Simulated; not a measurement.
The calculation used DFT PBE, scalar-relativistic, plane waves, PAW. All cells share a 420 eV cutoff and Γ-centred k meshes spaced at most about 0.3 Å⁻¹ (about 0.25 or finer for metals, 2π included). Spin is collinear.

All energies are static (0 K, no zero-point motion).

Compare these two cells of CaAlO4, each relaxed at this level.

A. (parallel moments up to 0.6 μB) Space group P-43m (No. 215), cubic, a = 4.620 Å. Ca is surrounded by 4 O at 2.25 Å; around Al lie 4 O at 1.76 Å; O has 1 Al at 1.76 Å and 1 Ca at 2.25 Å.

B. (parallel moments up to 0.7 μB) Space group P4/mmm (No. 123), tetragonal, a = 3.632 Å, c = 5.075 Å. Around Ca lie 8 O at 2.36 Å; Al has 8 O at 2.08 Å; O has 1 O at 2.05 Å, 2 Al at 2.08 Å, 2 Ca at 2.36 Å and 4 O at 2.57 Å.

Task: Which form is favoured at zero pressure, and by what margin per atom?

Result: B is lower, by 14 meV/atom. A has space group P-43m (No. 215), 16.4 Å³/atom and no gap on its mesh; B has Ca and Al ordered on fluorite sites, space group P4/mmm (No. 123), 11.2 Å³/atom and no gap. Counting O atoms around Al and Ca (those within 1.25 times the shortest such distance or 1.15 times the sum of covalent radii), A has Ca 4, Al 4 and B has Ca 8, Al 8. The denser one is the lower, and pressure would at first widen the difference. Both come from invented guesses. The lowest form computed isn't among them: it has space group P4/mmm (No. 123), 10.7 Å³/atom and lies 26 meV/atom below the best shown.

The k mesh leaves some 4 meV/atom of noise in the energy of each metallic cell. Another magnetic order may lie lower. Cells relaxed within their symmetry can be saddle points. Some structure types and database cells were kept out of the candidates from the start, so a known form may be missing.
